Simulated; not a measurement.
# MoSe2: how the settings move a single-point run, part 2 of 2

Aim: see which settings change the result for MoSe2, by how much, and at what cost. The cell is built on a prototype (CdI2 type) and needn't be the phase found in nature.

Reference level DFT, HSE06, plane waves, PAW.

### Step 5. Changed: exchange pbe, correlation pbe, coeff 0.5, omega 0.1

Contents of input.yaml:

```yaml
crystal:
  lattice:
    - [3.3028517916, 0.0, 0.0]
    - [-1.6514258958, 2.8603535564, 0.0]
    - [0.0, 0.0, 6.5200580427]
  atoms:
    - { symbol: Mo, position: [0.0, 0.0, 0.0] }
    - { symbol: Se, position: [0.3333333333, 0.6666666667, 0.2584225787] }
    - { symbol: Se, position: [0.6666666667, 0.3333333333, 0.7415774213] }
kpoints:
  mp_grid: { grid: [6, 6, 2] }
hamiltonian:
  xc: { exchange: pbe, correlation: pbe, exx: { coeff: 0.5, omega: 0.1 } }
scf:
  occupations: { method: fermi_dirac, width: 0.02 }
  n_extra_bands: 4
output:
  forces: true
  stress: true
  eigenvalues: true
```

Command:

```
> dft run input.yaml --threads 4 --pin off --max-ram 3686MiB --backend cpu --events-out ev --progress --plain --runs-dir out
```

Output (excerpt; [...] marks lines left out):

```text
Warning: output.stress: scf.convergence.dr2_threshold = 1e-7 eV (the SCF's general default) is looser than the 3e-10 eV advised for a printed stress (1e-10 eV for each atom of the cell: 3). What an SCF threshold leaves in a stress goes as its square root, and in the free energy as the [...]
Warning: output.stress: scf.exx.energy_threshold = 1e-6 eV is looser than the 3e-8 eV advised for a stress under a hybrid functional (1e-8 eV for each atom of the cell: 3). Every SCF of the exchange loop can meet its threshold on dr2 while the loop round them stops early: no threshold on [...]
Warning: RAYON_NUM_THREADS=4 ignored (pool sized by the plan → 4); use --threads N
scf.n_extra_bands = 4 over 23 filled bands (N_el = 46.0): the run solves 27 bands
[...]
Pseudopotentials: kind: paw
Pseudopotential: Mo, paw, valence charge 14, recommended cutoff 420 eV (normal), Mo.paw
Pseudopotential: Se, paw, valence charge 16, recommended cutoff 420 eV (normal), Se.paw
Functional definition: unnamed
[...]
Crystal: 3 atoms, lattice volume = 61.597 Å³
Basis set: ecut = 420 eV, 1245 PW (Γ), exchange–correlation on 48×48×90 points (8 copies of the dense FFT grid, shifted against one another)
[...]
Frozen-core exchange: fock
[...]
SCF iter   6: F=-15905.178440 eV  HF=-15905.178440 eV  |F-HF|=4.00e-11  |Δ(HF+E_count)|=  7.09e-11  Δρ=2.14e-7  dr2=4.24e-11  ethr=3.95e-12  ⟨swp⟩=3.5  Hψ=823  notcnv=0
[...]
hybrid outer 5: dexx = +1.771e-6 eV, tail = 9.37e-9 eV, Δε = 2.29e-3 eV (about 2.41e-4 eV left of the loop's levels), ΔF = 6.49e-4 eV/Å (tail 2.96e-4)
hybrid SCF converged: 5 outer / 36 inner (+9 warm-up), last move |dexx| = 1.77e-6 eV, tail = 9.37e-9 eV
Stability not checked: this state was not tested for a lower state beside it, because the functional holds exact exchange (a hybrid, or Hartree-Fock), whose exchange loop this test does not read (fock_operator; see scf.lower_state_search)
Free energy (F): -15905.178440 eV
Frozen-core exchange: fock
[...]
E sigma→0 (E₀):  -15905.177380 eV
Entropy (-TS):   -0.002122 eV (-0.707 meV/atom)
Fermi energy:    12.582501 eV
[...]
--- Forces (eV/Å), atoms counted from 1 ---
  atom   1  Mo     0.00000000    -0.00000000     0.00000000
  atom   2  Se     0.00000000    -0.00000000    -0.86350456
  atom   3  Se     0.00000000     0.00000000     0.86350456
[...]
--- Stress (GPa, compression-positive) ---
       -7.309176       0.000000       0.000000
       -0.000000      -7.309176      -0.000000
        0.000000      -0.000000      -5.245718
  P = ⅓ Tr σ = -6.6214 GPa (-66.214 kbar)
--- Band table (eV; the first three rows and the last of 14) ---
[... band rows left out ...]
[...]
```

Wall time 33 s (4 threads of Arm Neoverse N1, shared host); peak memory 1.2 GiB.

After a change of functional the difference of the totals has no physical meaning; the pressure goes from -1.8 to -6.6 GPa and the largest force goes from 0.30 to 0.86 eV/Å. At this fixed cell a lower pressure means that this functional prefers a smaller volume than the reference.

### Step 6. Variant: exchange pbe, correlation pbe, coeff 0.5, omega 0.5

Contents of input.yaml:

```yaml
crystal:
  lattice:
    - [3.3028517916, 0.0, 0.0]
    - [-1.6514258958, 2.8603535564, 0.0]
    - [0.0, 0.0, 6.5200580427]
  atoms:
    - { symbol: Mo, position: [0.0, 0.0, 0.0] }
    - { symbol: Se, position: [0.3333333333, 0.6666666667, 0.2584225787] }
    - { symbol: Se, position: [0.6666666667, 0.3333333333, 0.7415774213] }
kpoints:
  mp_grid: { grid: [6, 6, 2] }
hamiltonian:
  xc: { exchange: pbe, correlation: pbe, exx: { coeff: 0.5, omega: 0.5 } }
scf:
  occupations: { method: fermi_dirac, width: 0.02 }
  n_extra_bands: 4
output:
  forces: true
  stress: true
  eigenvalues: true
```

Command:

```
> dft run input.yaml --threads 4 --pin off --max-ram 3686MiB --backend cpu --events-out ev --progress --plain --runs-dir out
```

Output (excerpt; [...] marks lines left out):

```text
Warning: output.stress: scf.convergence.dr2_threshold = 1e-7 eV (the SCF's general default) is looser than the 3e-10 eV advised for a printed stress (1e-10 eV for each atom of the cell: 3). What an SCF threshold leaves in a stress goes as its square root, and in the free energy as the [...]
Warning: output.stress: scf.exx.energy_threshold = 1e-6 eV is looser than the 3e-8 eV advised for a stress under a hybrid functional (1e-8 eV for each atom of the cell: 3). Every SCF of the exchange loop can meet its threshold on dr2 while the loop round them stops early: no threshold on [...]
Warning: RAYON_NUM_THREADS=4 ignored (pool sized by the plan → 4); use --threads N
scf.n_extra_bands = 4 over 23 filled bands (N_el = 46.0): the run solves 27 bands
[...]
Pseudopotentials: kind: paw
Pseudopotential: Mo, paw, valence charge 14, recommended cutoff 420 eV (normal), Mo.paw
Pseudopotential: Se, paw, valence charge 16, recommended cutoff 420 eV (normal), Se.paw
Functional definition: unnamed
[...]
Crystal: 3 atoms, lattice volume = 61.597 Å³
Basis set: ecut = 420 eV, 1245 PW (Γ), exchange–correlation on 48×48×90 points (8 copies of the dense FFT grid, shifted against one another)
[...]
Frozen-core exchange: fock
[...]
SCF iter   5: F=-15905.251399 eV  HF=-15905.251399 eV  |F-HF|=3.46e-11  |Δ(HF+E_count)|=  2.89e-10  Δρ=3.39e-7  dr2=4.44e-11  ethr=2.88e-12  ⟨swp⟩=3.0  Hψ=823  notcnv=0
[...]
hybrid outer 3: dexx = +2.041e-8 eV, tail = 9.15e-10 eV, Δε = 4.71e-4 eV (about 2.97e-5 eV left of the loop's levels), ΔF = 1.75e-4 eV/Å (tail 3.03e-4)
hybrid SCF converged: 3 outer / 23 inner (+9 warm-up), last move |dexx| = 2.04e-8 eV, tail = 9.15e-10 eV
Stability not checked: this state was not tested for a lower state beside it, because the functional holds exact exchange (a hybrid, or Hartree-Fock), whose exchange loop this test does not read (fock_operator; see scf.lower_state_search)
Free energy (F): -15905.251399 eV
Frozen-core exchange: fock
[...]
E sigma→0 (E₀):  -15905.249952 eV
Entropy (-TS):   -0.002895 eV (-0.965 meV/atom)
Fermi energy:    12.466337 eV
[...]
--- Forces (eV/Å), atoms counted from 1 ---
  atom   1  Mo     0.00000000     0.00000000     0.00000000
  atom   2  Se    -0.00000000     0.00000000    -0.50006597
  atom   3  Se     0.00000000    -0.00000000     0.50006597
[...]
--- Stress (GPa, compression-positive) ---
       -3.873253      -0.000000      -0.000000
       -0.000000      -3.873253      -0.000000
        0.000000      -0.000000      -2.056171
  P = ⅓ Tr σ = -3.2676 GPa (-32.676 kbar)
--- Band table (eV; the first three rows and the last of 14) ---
[... band rows left out ...]
[...]
```

It took 27 s on 4 threads of Arm Neoverse N1, shared host; peak memory 1.2 GiB.

After a change of functional the difference of the totals has no physical meaning; the pressure goes from -1.8 to -3.3 GPa and the largest force goes from 0.30 to 0.50 eV/Å. At this fixed cell a lower pressure means that this functional prefers a smaller volume than the reference.

### Step 7. Variant: mixing.ndim 30

Contents of input.yaml:

```yaml
crystal:
  lattice:
    - [3.3028517916, 0.0, 0.0]
    - [-1.6514258958, 2.8603535564, 0.0]
    - [0.0, 0.0, 6.5200580427]
  atoms:
    - { symbol: Mo, position: [0.0, 0.0, 0.0] }
    - { symbol: Se, position: [0.3333333333, 0.6666666667, 0.2584225787] }
    - { symbol: Se, position: [0.6666666667, 0.3333333333, 0.7415774213] }
kpoints:
  mp_grid: { grid: [6, 6, 2] }
hamiltonian:
  xc: hse06
scf:
  occupations: { method: fermi_dirac, width: 0.02 }
  n_extra_bands: 4
  mixing: { ndim: 30 }
  max_iter: 98
output:
  forces: true
  stress: true
  eigenvalues: true
```

Command:

```
> dft run input.yaml --threads 4 --pin off --max-ram 3686MiB --backend cpu --events-out ev --progress --plain --runs-dir out
```

Output (excerpt; [...] marks lines left out):

```text
Warning: output.stress: scf.convergence.dr2_threshold = 1e-7 eV (the SCF's general default) is looser than the 3e-10 eV advised for a printed stress (1e-10 eV for each atom of the cell: 3). What an SCF threshold leaves in a stress goes as its square root, and in the free energy as the [...]
Warning: output.stress: scf.exx.energy_threshold = 1e-6 eV is looser than the 3e-8 eV advised for a stress under a hybrid functional (1e-8 eV for each atom of the cell: 3). Every SCF of the exchange loop can meet its threshold on dr2 while the loop round them stops early: no threshold on [...]
Warning: RAYON_NUM_THREADS=4 ignored (pool sized by the plan → 4); use --threads N
scf.n_extra_bands = 4 over 23 filled bands (N_el = 46.0): the run solves 27 bands
[...]
Pseudopotentials: kind: paw
Pseudopotential: Mo, paw, valence charge 14, recommended cutoff 420 eV (normal), Mo.paw
Pseudopotential: Se, paw, valence charge 16, recommended cutoff 420 eV (normal), Se.paw
Functional definition: HSE06
[...]
Crystal: 3 atoms, lattice volume = 61.597 Å³
Basis set: ecut = 420 eV, 1245 PW (Γ), exchange–correlation on 48×48×90 points (8 copies of the dense FFT grid, shifted against one another)
[...]
Frozen-core exchange: fock
[...]
SCF iter   3: F=-15900.247942 eV  HF=-15900.247942 eV  |F-HF|=2.40e-10  |Δ(HF+E_count)|=   2.28e-9  Δρ=1.12e-6  dr2=3.96e-10  ethr=1.03e-11  ⟨swp⟩=3.2  Hψ=791  notcnv=0
[...]
hybrid outer 3: dexx = +7.514e-10 eV, tail = 8.53e-10 eV, Δε = 1.08e-4 eV (about 2.67e-5 eV left of the loop's levels), ΔF = 1.01e-4 eV/Å (tail 2.58e-4)
hybrid SCF converged: 3 outer / 15 inner (+8 warm-up), last move |dexx| = 7.51e-10 eV, tail = 8.53e-10 eV
Stability not checked: this state was not tested for a lower state beside it, because the functional holds exact exchange (a hybrid, or Hartree-Fock), whose exchange loop this test does not read (fock_operator; see scf.lower_state_search)
Free energy (F): -15900.247942 eV
Frozen-core exchange: fock
[...]
E sigma→0 (E₀):  -15900.246770 eV
Entropy (-TS):   -0.002345 eV (-0.782 meV/atom)
Fermi energy:    12.520010 eV
[...]
--- Forces (eV/Å), atoms counted from 1 ---
  atom   1  Mo     0.00000000    -0.00000000     0.00000000
  atom   2  Se    -0.00000000    -0.00000000    -0.29520838
  atom   3  Se    -0.00000000     0.00000000     0.29520838
[...]
--- Stress (GPa, compression-positive) ---
       -2.658777      -0.000000      -0.000000
       -0.000000      -2.658777      -0.000000
        0.000000      -0.000000      -0.173907
  P = ⅓ Tr σ = -1.8305 GPa (-18.305 kbar)
--- Band table (eV; the first three rows and the last of 14) ---
[... band rows left out ...]
[...]
```

It took 26 s on 4 threads of Arm Neoverse N1, shared host; peak memory 1.2 GiB.

Energy and cycle count are those of the reference, so the change (mixing) left the result and the number of cycles as they were.

### Step 8. All runs together

This closing draws on all 2 parts.

```csv
run,ending,energy change,pressure (GPa),gap (eV),force (eV/Å),cycles,time
reference,converged,0,-1.8,0.00,0.30,23,25 s
1: singularity none,converged,-,-1.9,0.00,0.30,23,25 s
"2: exchange pbe, correlation pbe, coeff 0.75, omega 0.1",converged,not comparable,-9.7,0.00,1.64,131,63 s
"3: exchange pbe, correlation pbe, coeff 0.5, omega 0.1",converged,not comparable,-6.6,0.00,0.86,45,33 s
"4: exchange pbe, correlation pbe, coeff 0.5, omega 0.5",converged,not comparable,-3.3,0.00,0.50,32,27 s
5: mixing.ndim 30,converged,0.0 meV/atom,-1.8,0.00,0.30,23,26 s
```

Residual by cycle in the longest SCF loop of each run; runs are numbered as in the table. The quantity is the density residual dr2, in eV.

```csv
cycle,reference,run 1,run 2,run 3,run 4,run 5
1,0.0142,0.0142,1.9e-4,4.8e-5,0.554,0.0142
3,0.00391,0.00391,1.8e-4,1.9e-5,0.00503,0.00391
6,1.8e-7,1.8e-7,7.0e-5,3.7e-6,3.9e-4,1.8e-7
8,3.3e-10,3.3e-10,7.1e-5,2.3e-6,1.7e-5,3.3e-10
11,-,-,4.2e-5,1.9e-8,-,-
13,-,-,1.0e-5,1.6e-10,-,-
16,-,-,4.1e-5,-,-,-
18,-,-,7.7e-5,-,-,-
21,-,-,2.2e-4,-,-,-
23,-,-,0.00451,-,-,-
26,-,-,2.6e-9,-,-,-
28,-,-,4.2e-13,-,-,-
```

What this shows: «mixing.ndim 30» leaves the energy as it was. Of the variants the dearest is «exchange pbe, correlation pbe, coeff 0.75, omega 0.1» (63 s), the cheapest «singularity none» (25 s), on a shared host. The reference leaves spin out although Mo can carry a moment, so its state need not be the lowest.
